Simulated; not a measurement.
A trial structure of GaBi2Sb3S was built thus: random cell by space group and Wyckoff sites (P3m1, No. 156). Its size is a rough estimate.

```cif
data_structure
_symmetry_space_group_name_H-M 'P3m1'
_symmetry_Int_Tables_number 156
_cell_length_a 5.2575
_cell_length_b 5.2575
_cell_length_c 8.8297
_cell_angle_alpha 90.000
_cell_angle_beta 90.000
_cell_angle_gamma 120.000
_cell_volume 211.37
loop_
_atom_site_label
_atom_site_type_symbol
_atom_site_symmetry_multiplicity
_atom_site_Wyckoff_symbol
_atom_site_fract_x
_atom_site_fract_y
_atom_site_fract_z
_atom_site_occupancy
Ga1 Ga 1 a 0.00000 0.00000 0.13898 1
Sb1 Sb 1 a 0.00000 0.00000 0.36424 1
Sb2 Sb 1 c 0.66667 0.33333 0.05118 1
Sb3 Sb 1 c 0.66667 0.33333 0.37967 1
Bi1 Bi 1 c 0.66667 0.33333 0.80989 1
Bi2 Bi 1 b 0.33333 0.66667 0.03909 1
S1 S 1 b 0.33333 0.66667 0.37230 1
```

The calculation used DFT PBE, scalar-relativistic, plane waves, PAW. Cutoff 420 eV, Gaussian smearing, Γ-centred meshes. Cell and atoms relax first on a coarse mesh, the cell is then made exact in the group found at 0.06 to 0.08 Å, and last on a converged mesh; the steps can't lower the symmetry of their start. No spin polarisation.

A guess keeps its type if space group and coordination stay and the shape of the cell changes little (axis ratios within about 15 %, angles within 6°); the volume may change.

Problem. Does this structure survive the relaxation?

Solution. It doesn't keep its type. The symmetry stays P3m1 (No. 156). The volume per atom shrinks by 1.1 %, from 30.2 to 29.9 Å³. The shortest distance goes from 1.99 Å (Ga–Sb) to 2.88 Å (Sb–S). The ratio c/a of the conventional cell changes by a factor of 1.16. Counting neighbours within 15 % of an atom's shortest distance, the start has Bi 1/7, Ga 1, S 7, Sb 1/7 and the end Bi 6/8, Ga 4, S 6, Sb 5/7/8. In detail, at the end around Ga lie 4 Sb at 3.01–3.03 Å and 3 Sb at 3.55 Å; Sb on its first site is surrounded by 3 S at 2.99 Å, 1 Ga at 3.01 Å, 3 Sb at 3.03 Å and 3 Bi at 3.70 Å; Bi on its first site is surrounded by 3 Bi at 3.23 Å, 2 Sb at 3.26–3.44 Å, 3 Sb at 3.70 Å and 3 S at 4.25 Å; S has 6 Sb at 2.88–2.99 Å, 3 Ga at 3.63 Å, 3 Bi at 4.25 Å and 3 Sb at 4.25 Å; 3 more sites not described.

```cif
data_structure
_symmetry_space_group_name_H-M 'P 1'
_symmetry_Int_Tables_number 1
_cell_length_a 4.9915
_cell_length_b 4.9915
_cell_length_c 9.6925
_cell_angle_alpha 90.000
_cell_angle_beta 90.000
_cell_angle_gamma 120.000
_cell_volume 209.14
loop_
_atom_site_label
_atom_site_type_symbol
_atom_site_fract_x
_atom_site_fract_y
_atom_site_fract_z
_atom_site_occupancy
Ga1 Ga 0.00000 0.00000 0.17809 1
Sb1 Sb 0.00000 0.00000 0.48883 1
Sb2 Sb 0.66667 0.33333 0.08298 1
Sb3 Sb 0.66667 0.33333 0.39237 1
Bi1 Bi 0.66667 0.33333 0.72845 1
Bi2 Bi 0.33333 0.66667 0.87877 1
S1 S 0.33333 0.66667 0.40586 1
```

Formation energies are uncorrected and refer to the elements' standard structures at the same level.

Problem. At what energy does it end?

Solution. +0.17 eV/atom. It can't be a ground state, since the elements alone are lower.

The last run used a 6×6×4 mesh (in the run's order of axes) for its 7-atom cell and Gaussian smearing of 0.10 eV. Spin–orbit coupling, which can matter for Bi and Sb, is left out. The reference form of S is held partly by dispersion forces, which this level lacks. Symmetry constrained the relaxation, so the result can be a saddle point. Another cell of the same search, in P4mm, lies 60 meV/atom lower, so this cell isn't the stable form at this level.

In counts of neighbours, a slash parts the counts of unlike sites.

Run times: 3 of the runs behind this (PBE cell relaxation; inputs of 7 atoms) needed 1.7 to 7.9 min of wall time each, on one thread of Arm Neoverse V1. Launch command: `dft run input.yaml --threads 1 --pin off --max-ram 2560MiB --backend cpu --events-out ev --progress --plain --runs-dir out`. The hosts were shared, so the times are rough. The program was a development build.
